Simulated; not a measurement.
## Y, diamond: geometry optimisation

Method: DFT, PBE, plane waves (420 eV) with PAW, scalar-relativistic.

k-point mesh 8×8×8, Fermi-Dirac smearing 0.1 eV, no spin polarisation. Cell and atoms relax.

Starting structure:

```
Y
1.0
     0.00000    3.54541    3.54541
     3.54541    0.00000    3.54541
     3.54541    3.54541    0.00000
Y
2
Direct
  0.12500 0.12500 0.12500
  0.87500 0.87500 0.87500
```

Q: What cell does the relaxation end in?

A: Fd-3m with a = 7.091 Å; 44.57 Å³ per atom against 44.57 at the start (0.0 %).

Q: How much energy does the relaxation gain?

A: 0.0 meV per atom.

The PBE relaxation behind this (2 atoms in its input) needed 8.4 s (wall time) on one thread (processor not recorded). The program was a development build.
